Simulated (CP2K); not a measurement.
**PBE/DZVP on NaScSe2: a test of settings**

Which settings matter? One reference run, then one change at a time; some changes are unwise on purpose.

Program: CP2K 2026.2. Level of theory: PBE/DZVP, atoms fixed, no spin polarisation. These are calculated values, not measurements.

### Step 1. The structure to begin with

It takes space group R-3m (No. 166, trigonal). The conventional cell has a = 3.927 Å, b = 3.927 Å, c = 20.638 Å, α = 90.00°, β = 90.00°, γ = 120.00°. Na (site symmetry -3m) has 6 Se at 2.98 Å as nearest neighbours. Around Sc (site symmetry -3m) lie 6 Se at 2.72 Å. Se (site symmetry 3m) is surrounded by 3 Sc at 2.72 Å and 3 Na at 2.98 Å.

As a file:

```
CELL_PARAMETERS angstrom
7.24324 0.00000 0.00000
6.17889 3.77966 0.00000
6.17889 1.73997 3.35535
ATOMIC_POSITIONS crystal
Na 0.00000 0.00000 0.00000
Sc 0.50000 0.50000 0.50000
Se 0.23988 0.23988 0.23988
Se 0.76012 0.76012 0.76012
```

The structure type (I-III-VI2 or I-V-VI2 ordering on rocksalt lattice) is imposed and need not be the compound's stable one.

### Step 2. The reference run

A small atomic basis brings errors of its own in gap and pressure, and the grid adds noise to the pressure.

run.inp

```
&GLOBAL
 PROJECT run
 RUN_TYPE ENERGY_FORCE
 PRINT_LEVEL LOW
&END GLOBAL
&FORCE_EVAL
 METHOD QS
 STRESS_TENSOR ANALYTICAL
 &DFT
  BASIS_SET_FILE_NAME BASIS_MOLOPT
  POTENTIAL_FILE_NAME GTH_POTENTIALS
  &QS
   EXTRAPOLATION USE_GUESS
  &END QS
  &MGRID
   CUTOFF 700
   REL_CUTOFF 50
  &END MGRID
  &XC
   &XC_FUNCTIONAL PBE
   &END XC_FUNCTIONAL
  &END XC
  &KPOINTS
   SCHEME MONKHORST-PACK 5 5 5
   SYMMETRY F
   FULL_GRID F
  &END KPOINTS
  &SCF
   ADDED_MOS 10
   EPS_SCF 1e-6
   MAX_SCF 80
   &DIAGONALIZATION
   &END DIAGONALIZATION
   &MIXING
    METHOD BROYDEN_MIXING
    ALPHA 0.3
   &END MIXING
   &SMEAR
    METHOD FERMI_DIRAC
    ELECTRONIC_TEMPERATURE [K] 232
   &END SMEAR
   &PRINT
    &ITERATION_INFO
    &END ITERATION_INFO
   &END PRINT
  &END SCF
  &PRINT
   &BAND_STRUCTURE
    FILE_NAME bands.bs
    ADDED_MOS 6
    &KPOINT_SET
     UNITS B_VECTOR
     SPECIAL_POINT 0.00000000 0.00000000 0.00000000
     NPOINTS 0
    &END KPOINT_SET
    &KPOINT_SET
     UNITS B_VECTOR
     SPECIAL_POINT 0.50000000 0.50000000 0.50000000
     NPOINTS 0
    &END KPOINT_SET
    &KPOINT_SET
     UNITS B_VECTOR
     SPECIAL_POINT 0.81523307 0.18476693 0.50000000
     NPOINTS 0
    &END KPOINT_SET
    &KPOINT_SET
     UNITS B_VECTOR
     SPECIAL_POINT 0.50000000 -0.18476693 0.18476693
     NPOINTS 0
    &END KPOINT_SET
    &KPOINT_SET
     UNITS B_VECTOR
     SPECIAL_POINT 0.50000000 0.00000000 0.00000000
     NPOINTS 0
    &END KPOINT_SET
    &KPOINT_SET
     UNITS B_VECTOR
     SPECIAL_POINT 0.34238346 -0.34238346 0.00000000
     NPOINTS 0
    &END KPOINT_SET
    &KPOINT_SET
     UNITS B_VECTOR
     SPECIAL_POINT 0.65761654 0.00000000 0.34238346
     NPOINTS 0
    &END KPOINT_SET
    &KPOINT_SET
     UNITS B_VECTOR
     SPECIAL_POINT 0.50000000 0.00000000 0.50000000
     NPOINTS 0
    &END KPOINT_SET
    &KPOINT_SET
     UNITS B_VECTOR
     SPECIAL_POINT 0.00000000 0.50000000 0.50000000
     NPOINTS 0
    &END KPOINT_SET
   &END BAND_STRUCTURE
  &END PRINT
 &END DFT
 &SUBSYS
  &CELL
   A 7.24324412 0.00000000 0.00000000
   B 6.17889295 3.77966498 0.00000000
   C 6.17889295 1.73997220 3.35534859
  &END CELL
  &COORD
   SCALED
   Na 1.00000000 0.00000000 -0.00000000
   Sc 0.50000000 0.50000000 0.50000000
   Se 0.23987821 0.23987821 0.23987821
   Se 0.76012179 0.76012179 0.76012179
  &END COORD
  &KIND Na
   BASIS_SET DZVP-MOLOPT-SR-GTH
   POTENTIAL GTH-PBE
  &END KIND
  &KIND Sc
   BASIS_SET DZVP-MOLOPT-SR-GTH
   POTENTIAL GTH-PBE
  &END KIND
  &KIND Se
   BASIS_SET DZVP-MOLOPT-SR-GTH
   POTENTIAL GTH-PBE
  &END KIND
 &END SUBSYS
 &PRINT
  &STRESS_TENSOR
  &END STRESS_TENSOR
  &FORCES
  &END FORCES
 &END PRINT
&END FORCE_EVAL
```

Started as:

```console
cp2k.psmp -i run.inp
```

The program printed (excerpt; [...] marks lines left out):

```text
[...]
 CP2K| version string:                                       CP2K version 2026.2
[...]
                             - Atoms:                                          4
[...]
                             - Spherical basis functions:                     61
[...]
 Number of electrons:                                                         32
[...]
     1 NoMix/Diag. 0.30E+00    2.1     1.85371799      -113.8282395747 -1.14E+02
[...]
    12 Broy./Diag. 0.30E+00    3.4     0.00000097      -113.5878442985 -6.47E-05
  *** SCF run converged in    12 steps ***
[...]
  Overlap energy of the core charge distribution:               0.00000000000006
  Self energy of the core charge distribution:               -255.42616650113760
  Core Hamiltonian energy:                                     64.94912818685279
  Hartree energy:                                              94.48656529200018
  Exchange-correlation energy:                                -17.59737127626527
  Electronic entropic energy:                                  -0.00000000000000
  Fermi energy:                                                 0.18961417348447
  Total energy:                                              -113.58784429854984
  Total energy (extrapolated to T->0):                       -113.58784429854984
[...]
 ENERGY| Total FORCE_EVAL ( QS ) energy [hartree]           -113.587836639160287
 FORCES| Atomic forces [hartree/bohr]
 FORCES|   Atom     x               y               z               |f|
 FORCES|      1 -1.51296746E-09 -1.75615121E-09 -7.08607631E-10   2.42389405E-09
 FORCES|      2  1.31934620E-09  2.04602155E-09 -3.40014416E-09   4.18184874E-09
 FORCES|      3  3.35406015E-04  9.44482999E-05  5.74215001E-05   3.53149975E-04
 FORCES|      4 -3.35405773E-04 -9.44485683E-05 -5.74173839E-05   3.53149147E-04
 FORCES| Sum     4.91272886E-11  2.14825646E-11  7.44222055E-12
 FORCES| Total atomic force                                       5.41329633E-11
 STRESS| Analytical stress tensor [bar]
 STRESS|                        x                   y                   z
 STRESS|      x        1.95716785760E+04   2.11570015559E+03   1.28618241568E+03
 STRESS|      y        2.11570015559E+03   1.26541963248E+04   3.62155826293E+02
 STRESS|      z        1.28618241568E+03   3.62155826293E+02   1.22785631390E+04
 STRESS| 1/3 Trace                                             1.48348126799E+04
 STRESS| Determinant                                           2.96446585735E+12
[...]
```

It took 46 s on 2 threads of Arm Neoverse V1, shared host; peak memory 1.1 GiB.

Gap 1.32 eV; pressure 1.5 GPa.

### Step 3. Change: EPS_SCF = 1e-9

Edit run.inp of step 2 so:

```diff
@@ -29,3 +29,3 @@
    ADDED_MOS 10
-   EPS_SCF 1e-6
+   EPS_SCF 1e-9
    MAX_SCF 80
```

Started as:

```console
cp2k.psmp -i run.inp
```

The program printed (excerpt; [...] marks lines left out):

```text
[...]
 CP2K| version string:                                       CP2K version 2026.2
[...]
                             - Atoms:                                          4
[...]
                             - Spherical basis functions:                     61
[...]
 Number of electrons:                                                         32
[...]
     1 NoMix/Diag. 0.30E+00    2.1     1.85371799      -113.8282395747 -1.14E+02
[...]
    20 Broy./Diag. 0.30E+00    3.4     5.8272E-10      -113.5878366404 -8.62E-09
  *** SCF run converged in    20 steps ***
[...]
  Overlap energy of the core charge distribution:               0.00000000000006
  Self energy of the core charge distribution:               -255.42616650113760
  Core Hamiltonian energy:                                     64.94913045248198
  Hartree energy:                                              94.48656719318524
  Exchange-correlation energy:                                -17.59736778489535
  Electronic entropic energy:                                  -0.00000000000000
  Fermi energy:                                                 0.18961403564270
  Total energy:                                              -113.58783664036569
  Total energy (extrapolated to T->0):                       -113.58783664036569
[...]
 ENERGY| Total FORCE_EVAL ( QS ) energy [hartree]           -113.587836639162688
 FORCES| Atomic forces [hartree/bohr]
 FORCES|   Atom     x               y               z               |f|
 FORCES|      1 -1.51336950E-09 -1.75626351E-09 -7.08665695E-10   2.42424335E-09
 FORCES|      2  1.32000589E-09  2.04615251E-09 -3.40005934E-09   4.18205202E-09
 FORCES|      3  3.35293892E-04  9.44167260E-05  5.74023066E-05   3.53031920E-04
 FORCES|      4 -3.35293650E-04 -9.44169945E-05 -5.73981905E-05   3.53031093E-04
 FORCES| Sum     4.87995042E-11  2.13875085E-11  7.38075553E-12
 FORCES| Total atomic force                                       5.37893361E-11
[...]
```

Run time: 74 s. Hardware: 2 threads of Arm Neoverse V1, shared host; peak memory 1.1 GiB.

Against the reference run the gap moves by 0.00 eV and the energy by 0.0 meV/atom.

### Step 4. Change: KPOINTS = 7x7x7

Edit run.inp of step 3 so:

```diff
@@ -23,3 +23,3 @@
   &KPOINTS
-   SCHEME MONKHORST-PACK 5 5 5
+   SCHEME MONKHORST-PACK 7 7 7
    SYMMETRY F
@@ -29,3 +29,3 @@
    ADDED_MOS 10
-   EPS_SCF 1e-9
+   EPS_SCF 1e-6
    MAX_SCF 80
```

Started as:

```console
cp2k.psmp -i run.inp
```

The program printed (excerpt; [...] marks lines left out):

```text
[...]
 CP2K| version string:                                       CP2K version 2026.2
[...]
                             - Atoms:                                          4
[...]
                             - Spherical basis functions:                     61
[...]
 Number of electrons:                                                         32
[...]
     1 NoMix/Diag. 0.30E+00    2.7     1.85261272      -113.8282395747 -1.14E+02
[...]
    14 Broy./Diag. 0.30E+00    4.0     0.00000014      -113.5882978407  2.43E-06
  *** SCF run converged in    14 steps ***
[...]
  Overlap energy of the core charge distribution:               0.00000000000006
  Self energy of the core charge distribution:               -255.42616650113760
  Core Hamiltonian energy:                                     64.94815343253779
  Hartree energy:                                              94.48665942476217
  Exchange-correlation energy:                                -17.59694419681843
  Electronic entropic energy:                                  -0.00000000000000
  Fermi energy:                                                 0.18887304020988
  Total energy:                                              -113.58829784065601
  Total energy (extrapolated to T->0):                       -113.58829784065601
[...]
 ENERGY| Total FORCE_EVAL ( QS ) energy [hartree]           -113.588296964264202
 FORCES| Atomic forces [hartree/bohr]
 FORCES|   Atom     x               y               z               |f|
 FORCES|      1 -1.48433776E-09 -1.77992995E-09 -6.53648757E-10   2.40804192E-09
 FORCES|      2  2.76505685E-09  2.69441253E-09 -3.57894337E-09   5.26443102E-09
 FORCES|      3  3.87504781E-04  1.09120933E-04  6.63388668E-05   4.08005121E-04
 FORCES|      4 -3.87506000E-04 -1.09121824E-04 -6.63346244E-05   4.08005827E-04
 FORCES| Sum     6.12811250E-11  2.38194915E-11  9.86886408E-12
 FORCES| Total atomic force                                       6.64841255E-11
[...]
```

It took 62 s on 2 threads of Arm Neoverse V1, shared host; peak memory 1.1 GiB.

Against the reference run the gap moves by +0.01 eV and the energy by -3.1 meV/atom.

### Step 5. Change: CUTOFF = 120

Edit run.inp of step 4 so:

```diff
@@ -15,3 +15,3 @@
   &MGRID
-   CUTOFF 700
+   CUTOFF 120
    REL_CUTOFF 50
@@ -23,3 +23,3 @@
   &KPOINTS
-   SCHEME MONKHORST-PACK 7 7 7
+   SCHEME MONKHORST-PACK 5 5 5
    SYMMETRY F
```

Started as:

```console
cp2k.psmp -i run.inp
```

The program printed (excerpt; [...] marks lines left out):

```text
[...]
 CP2K| version string:                                       CP2K version 2026.2
[...]
                             - Atoms:                                          4
[...]
                             - Spherical basis functions:                     61
[...]
 Number of electrons:                                                         32
[...]
     1 NoMix/Diag. 0.30E+00    1.0     1.85651067      -113.2277498923 -1.13E+02
[...]
    12 Broy./Diag. 0.30E+00    1.5     0.00000088      -112.9835859216 -4.84E-05
  *** SCF run converged in    12 steps ***
[...]
  Overlap energy of the core charge distribution:               0.00000000000006
  Self energy of the core charge distribution:               -255.42616650113760
  Core Hamiltonian energy:                                     64.76454704769387
  Hartree energy:                                              95.31743394023572
  Exchange-correlation energy:                                -17.63940040842194
  Electronic entropic energy:                                  -0.00000000000000
  Fermi energy:                                                 0.18991097272185
  Total energy:                                              -112.98358592162990
  Total energy (extrapolated to T->0):                       -112.98358592162990
[...]
 ENERGY| Total FORCE_EVAL ( QS ) energy [hartree]           -112.983581192291311
 FORCES| Atomic forces [hartree/bohr]
 FORCES|   Atom     x               y               z               |f|
 FORCES|      1 -5.49510213E-10 -1.52852702E-09 -7.23922468E-10   1.77831945E-09
 FORCES|      2  2.13679531E-09  2.17316328E-09 -3.35077293E-09   4.52948254E-09
 FORCES|      3  8.17521598E-04  2.30211133E-04  1.39951448E-04   8.60770083E-04
 FORCES|      4 -8.17521084E-04 -2.30211248E-04 -1.39946973E-04   8.60768899E-04
 FORCES| Sum     2.10057614E-09  5.29583215E-10  4.01151431E-10
 FORCES| Total atomic force                                       2.20313436E-09
[...]
```

Run time: 21 s. Hardware: 2 threads of Arm Neoverse V1, shared host; peak memory 0.25 GiB.

Against the reference run the gap moves by -0.08 eV and the energy by +4110.7 meV/atom.

### Step 6. Change: CUTOFF = 1000

Edit run.inp of step 5 so:

```diff
@@ -15,3 +15,3 @@
   &MGRID
-   CUTOFF 120
+   CUTOFF 1000
    REL_CUTOFF 50
```

Started as:

```console
cp2k.psmp -i run.inp
```

The program printed (excerpt; [...] marks lines left out):

```text
[...]
 CP2K| version string:                                       CP2K version 2026.2
[...]
                             - Atoms:                                          4
[...]
                             - Spherical basis functions:                     61
[...]
 Number of electrons:                                                         32
[...]
     1 NoMix/Diag. 0.30E+00    2.9     1.85337899      -113.8267422190 -1.14E+02
[...]
    12 Broy./Diag. 0.30E+00    4.6     0.00000099      -113.5865424094 -6.50E-05
  *** SCF run converged in    12 steps ***
[...]
  Overlap energy of the core charge distribution:               0.00000000000006
  Self energy of the core charge distribution:               -255.42616650113760
  Core Hamiltonian energy:                                     64.95043737222520
  Hartree energy:                                              94.48556740542139
  Exchange-correlation energy:                                -17.59638068589706
  Electronic entropic energy:                                  -0.00000000000000
  Fermi energy:                                                 0.18964256462569
  Total energy:                                              -113.58654240938802
  Total energy (extrapolated to T->0):                       -113.58654240938802
[...]
 ENERGY| Total FORCE_EVAL ( QS ) energy [hartree]           -113.586534709642947
 FORCES| Atomic forces [hartree/bohr]
 FORCES|   Atom     x               y               z               |f|
 FORCES|      1 -1.56087146E-09 -1.80962155E-09 -7.21553806E-10   2.49633527E-09
 FORCES|      2  1.33014938E-09  2.04462915E-09 -3.39555145E-09   4.18085821E-09
 FORCES|      3  2.33579070E-04  6.57738697E-05  3.99905391E-05   2.45936226E-04
 FORCES|      4 -2.33578816E-04 -6.57740973E-05 -3.99864192E-05   2.45935375E-04
 FORCES| Sum     2.34764969E-11  7.41457307E-12  2.76225568E-12
 FORCES| Total atomic force                                       2.47740158E-11
[...]
```

Run time: 62 s. Hardware: 2 threads of Arm Neoverse V1, shared host; peak memory 1.8 GiB.

Against the reference run the gap moves by 0.00 eV and the energy by +8.9 meV/atom.

### Step 7. Change: XC_FUNCTIONAL = BP

Edit run.inp of step 6 so:

```diff
@@ -15,3 +15,3 @@
   &MGRID
-   CUTOFF 1000
+   CUTOFF 700
    REL_CUTOFF 50
@@ -19,3 +19,3 @@
   &XC
-   &XC_FUNCTIONAL PBE
+   &XC_FUNCTIONAL BP
    &END XC_FUNCTIONAL
```

Started as:

```console
cp2k.psmp -i run.inp
```

The program printed (excerpt; [...] marks lines left out):

```text
[...]
 CP2K| version string:                                       CP2K version 2026.2
[...]
                             - Atoms:                                          4
[...]
                             - Spherical basis functions:                     61
[...]
 Number of electrons:                                                         32
[...]
     1 NoMix/Diag. 0.30E+00    2.0     1.85211217      -113.9676238049 -1.14E+02
[...]
    14 Broy./Diag. 0.30E+00    3.3     0.00000016      -113.7307586021  2.42E-06
  *** SCF run converged in    14 steps ***
[...]
  Overlap energy of the core charge distribution:               0.00000000000006
  Self energy of the core charge distribution:               -255.42616650113760
  Core Hamiltonian energy:                                     64.99565201912083
  Hartree energy:                                              94.45030254231804
  Exchange-correlation energy:                                -17.75054666239958
  Electronic entropic energy:                                  -0.00000000000000
  Fermi energy:                                                 0.18784585866349
  Total energy:                                              -113.73075860209826
  Total energy (extrapolated to T->0):                       -113.73075860209826
[...]
 ENERGY| Total FORCE_EVAL ( QS ) energy [hartree]           -113.730757387556821
 FORCES| Atomic forces [hartree/bohr]
 FORCES|   Atom     x               y               z               |f|
 FORCES|      1  3.81050061E-03  9.12784570E-04  2.55443511E-04   3.92661966E-03
 FORCES|      2 -5.16859446E-07 -1.43006334E-07 -8.96503567E-08   5.43720227E-07
 FORCES|      3 -1.24456514E-04 -3.50608735E-05 -2.13287020E-05   1.31048091E-04
 FORCES|      4  1.25325642E-04  3.52813456E-05  2.14220710E-05   1.31947698E-04
 FORCES| Sum     3.81085288E-03  9.12862036E-04  2.55447229E-04
 FORCES| Total atomic force                                       3.92697976E-03
[...]
```

Wall time 52 s (2 threads of Arm Neoverse V1, shared host); peak memory 1.1 GiB.

Totals of another method or basis aren't compared here.

### Step 8. Change: EPS_SCF = 1e-2

Edit run.inp of step 7 so:

```diff
@@ -19,3 +19,3 @@
   &XC
-   &XC_FUNCTIONAL BP
+   &XC_FUNCTIONAL PBE
    &END XC_FUNCTIONAL
@@ -29,3 +29,3 @@
    ADDED_MOS 10
-   EPS_SCF 1e-6
+   EPS_SCF 1e-2
    MAX_SCF 80
```

Started as:

```console
cp2k.psmp -i run.inp
```

The program printed (excerpt; [...] marks lines left out):

```text
[...]
 CP2K| version string:                                       CP2K version 2026.2
[...]
                             - Atoms:                                          4
[...]
                             - Spherical basis functions:                     61
[...]
 Number of electrons:                                                         32
[...]
     1 NoMix/Diag. 0.30E+00    2.1     1.85371799      -113.8282395747 -1.14E+02
[...]
     5 Broy./Diag. 0.30E+00    3.4     0.00699232      -113.6139064243 -1.07E-01
  *** SCF run converged in     5 steps ***
[...]
  Overlap energy of the core charge distribution:               0.00000000000006
  Self energy of the core charge distribution:               -255.42616650113760
  Core Hamiltonian energy:                                     64.92706986046943
  Hartree energy:                                              94.48149245146438
  Exchange-correlation energy:                                -17.59630223511508
  Electronic entropic energy:                                  -0.00000000000000
  Fermi energy:                                                 0.18984040976589
  Total energy:                                              -113.61390642431881
  Total energy (extrapolated to T->0):                       -113.61390642431881
[...]
 ENERGY| Total FORCE_EVAL ( QS ) energy [hartree]           -113.587746946319584
 FORCES| Atomic forces [hartree/bohr]
 FORCES|   Atom     x               y               z               |f|
 FORCES|      1 -1.22714190E-09 -1.66677855E-09 -7.29087666E-10   2.19444681E-09
 FORCES|      2 -6.12827240E-10  1.64215942E-09 -3.58383078E-09   3.98949719E-09
 FORCES|      3  3.79684590E-04  1.06917191E-04  6.50010429E-05   3.99770946E-04
 FORCES|      4 -3.79682694E-04 -1.06917144E-04 -6.49967216E-05   3.99768430E-04
 FORCES| Sum     5.67280459E-11  2.25392397E-11  8.39243937E-12
 FORCES| Total atomic force                                       6.16159197E-11
[...]
```

Run time: 23 s. Hardware: 2 threads of Arm Neoverse V1, shared host; peak memory 1.1 GiB.

Against the reference run the gap moves by -0.04 eV and the energy by +0.6 meV/atom.

### Step 9. Results

| change | ends | gap (eV) | energy (meV/atom) | pressure (GPa) | time |
| --- | --- | --- | --- | --- | --- |
| none | converged | 1.32 | 0 | 1.5 | 46 s |
| EPS_SCF = 1e-9 | converged | 0.00 | 0.0 | 0.0 | 74 s |
| KPOINTS = 7x7x7 | converged | +0.01 | -3.1 | -0.1 | 62 s |
| CUTOFF = 120 | converged | -0.08 | +4110.7 | -98.8 | 21 s |
| CUTOFF = 1000 | converged | 0.00 | +8.9 | -0.1 | 62 s |
| XC_FUNCTIONAL = BP | converged | 0.00 | – | +0.8 | 52 s |
| EPS_SCF = 1e-2 | converged | -0.04 | +0.6 | 0.0 | 23 s |

The first row holds values, the others changes from it. Keys are the program's: temperature in eV (tblite) or K (CP2K), cutoffs in Ry, CUTOFP in Å. Among the numerical settings, CUTOFF = 120 moves the energy most (+4110.7 meV/atom). The changed runs test settings; they are no properties of the crystal.
